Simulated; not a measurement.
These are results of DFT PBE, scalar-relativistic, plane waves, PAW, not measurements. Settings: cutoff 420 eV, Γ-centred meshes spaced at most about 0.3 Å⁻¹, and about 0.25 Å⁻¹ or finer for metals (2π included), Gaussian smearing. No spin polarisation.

All energies are static (0 K, no zero-point motion).

Question: Which of these relaxed structures of In₃GaAs₂ is the lowest in energy?
A.

```
CELL_PARAMETERS angstrom
4.41274 0.00000 0.00000
0.00000 4.41274 0.00000
0.00000 0.00000 8.93645
ATOMIC_POSITIONS crystal
In 0.50000 0.50000 0.98815
In 0.50000 0.00000 0.47303
In 0.00000 0.50000 0.47303
Ga 0.00000 0.00000 0.27921
As 0.00000 0.00000 0.01158
As 0.50000 0.50000 0.66773
```

B.

```
CELL_PARAMETERS angstrom
5.21640 0.00000 0.00000
-2.60820 4.51753 0.00000
0.00000 0.00000 6.31277
ATOMIC_POSITIONS crystal
In 0.00000 0.00000 0.50000
In 0.66667 0.33333 0.00000
In 0.66667 0.33333 0.50000
Ga 0.00000 0.00000 0.00000
As 0.33333 0.66667 0.19905
As 0.33333 0.66667 0.80095
```

C.

```
CELL_PARAMETERS angstrom
6.87035 0.00000 0.00000
-3.43518 5.94990 0.00000
0.00000 0.00000 4.17239
ATOMIC_POSITIONS crystal
In 0.00000 0.50000 0.00000
In 0.50000 0.00000 0.00000
In 0.50000 0.50000 0.00000
Ga 0.00000 0.00000 0.50000
As 0.33333 0.66667 0.50000
As 0.66667 0.33333 0.50000
```

Answer: A. The next of these, B, lies 88 meV/atom higher. Forms: A P4mm; B P-6m2; C P6/mmm. Counting As atoms around Ga and In (those within 1.25 times the shortest such distance or 1.15 times the sum of covalent radii, 1.27 where that leaves under three; a plus sign parts nearer from farther groups; the shortest distance is added where it exceeds 1.18 times the sum of covalent radii; a slash parts the counts of unlike sites): A has In 2/1+4, Ga 1; B has In 6 from 3.3 Å/6 from 3.6 Å, Ga 6 from 3.3 Å; C has In 4, Ga 6 from 4.0 Å. B holds As–As pairs (shortest 2.51 Å) (bonds between like non-metal atoms; other contacts aren't counted). All come from invented guesses. The lowest form computed isn't among them: it has space group P-3m1 (No. 164), 23.6 Å³/atom and lies 40 meV/atom below the best shown. Even the lowest of the cells shown lies +0.08 eV/atom against the elements.

Ga stands nearly free of neighbours here, and without spin polarisation the energy of such atoms comes out too high. Cells relaxed within their symmetry can be saddle points. Some types were kept out of the candidates beforehand, so the set may lack a known form.
